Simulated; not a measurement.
ReO3-type ThI3

The computed numbers are results of PBE, scalar-relativistic (no spin polarisation) in a plane-wave PAW code at 420 eV, 6×6×6 k-mesh, Gaussian smearing of 0.05 eV. The datasets are the program's generated set soft_2.

```
Th I
1.0
     6.17738    0.00000    0.00000
     0.00000    6.17738    0.00000
     0.00000    0.00000    6.17738
Th I
1 3
Cartesian
  0.0000 0.0000 0.0000
  3.0887 0.0000 0.0000
  0.0000 0.0000 3.0887
  0.0000 3.0887 0.0000
```

This is a trial structure; measured cells of the compound in the Crystallography Open Database are in space group Cccm. The ideal cubic cell shuts out tilts of the octahedra, which such structures often take.

The run above is the reference. The same cell was run again with other input settings; several of them aren't fit for production, so the rows show the settings' effect and aren't properties of the material.

| keys changed | outcome | ΔE (meV/atom) | P (GPa) | gap on the mesh (eV) | cell moment (μB) | largest force component (eV/Å) | SCF iterations | rough core-seconds | new warnings |
| --- | --- | --- | --- | --- | --- | --- | --- | --- | --- |
| none (reference) | converged | 0.0 | 0.0 | metal | – | 0.000 | – | – | – |
| kpoints.mp_grid.shift: [0.5, 0.5, 0.5] | converged | 3.9 | 0.0 | metal | – | 0.000 | 8 | 5 | – |
| scf.initial_density.chi_scale: 0.0; hamiltonian.hubbard: {"sites": [{"species": "Th", "l": "f", "u_eff": 6.0}], "double_counting": "fll"}; hamiltonian.dispersion: "d3bj" | converged | – | 0.3 | metal | – | 0.000 | 9 | 15 | filled band counts differ across k points |
| hamiltonian.hubbard: {"sites": [{"species": "Th", "l": "f", "u_eff": 1.0}], "double_counting": "fll"}; scf.occupations.width: 0.05 → null; scf.occupations.method: "gaussian" → "tetrahedron_uncorrected" | converged | – | 0.2 | metal | – | 0.000 | 9 | 14 | band table not solved further; filled band counts differ across k points |
| scf.algorithm: "density_mixing"; scf.occupations.width: 0.05 → 0.1 | converged | -0.3 | 0.0 | metal | – | 0.000 | 8 | 9 | – |
| basis.ecutwfc: 420 → "14.7 Ry"; hamiltonian.dispersion: "d4" | converged | – | -0.2 | metal | – | 0.000 | 8 | 3 | cutoff below recommended |
| hamiltonian.hubbard: {"sites": [{"species": "Th", "l": "f", "u_eff": 1.0}], "double_counting": "fll"}; kpoints.mp_grid.shift: [0.5, 0.5, 0.5] | converged | – | 0.2 | metal | – | 0.000 | 15 | 12 | filled band counts differ across k points |
| scf.eigensolver.kind: "davidson"; basis.precision: "f64"; scf.occupations.method: "gaussian" → "fermi_dirac"; scf.occupations.width: 0.05 → 0.001 | converged | 0.3 | 0.0 | metal | – | 0.000 | 10 | 24 | – |

ΔE is the energy with the smearing extrapolated to zero. It is left out where the change alters the Hamiltonian or the spin treatment. The varied runs start from atomic densities (corrected by the program's trained start where that serves), with the default search for lower states unless a row changes it.

Question: What happens with these changes: scf.mixing.preconditioner: "resta"; basis.ecutwfc: 420 → "200 eV"?

Answer: outcome converged, ΔE (meV/atom) 7284.1, P (GPa) 0.5, gap on the mesh (eV) metal, largest force component (eV/Å) 0.000, SCF iterations 8, rough core-seconds 5, new warnings cutoff below recommended.

Question: What happens with these changes: scf.lower_state_search: "standard"; hamiltonian.xc: "pbe" → "rpbe"?

Answer: outcome converged, P (GPa) 0.8, gap on the mesh (eV) metal, largest force component (eV/Å) 0.000, SCF iterations 8, rough core-seconds 10.

In «scf.initial_density.chi_scale: 0.0; hamiltonian.hubbard: {"sites": [{"species": "Th", "l": "f", "u_eff": 6.0}], "double_counting": "fll"}; hamiltonian.dispersion: "d3bj"» the pressure rises though a dispersion correction pulls inward, so the other changes outweigh it.

The pair part of a dispersion correction pulls inward (a three-body part mostly pushes out), and in metals and ionic crystals with large ions it often overbinds.

Of the reference: For elements this heavy, spin–orbit coupling would shift levels and gaps; it isn't included here. The cell is a metal with an odd number of electrons, and spin polarisation wasn't tried. The program warned that the potential is rough where the density is thin (voids or gaps), so long spacings are poorly fixed.

Hardware used for the timed runs behind this: 2 threads of Arm Neoverse V2. The hosts were shared with other jobs. The program was a development build.
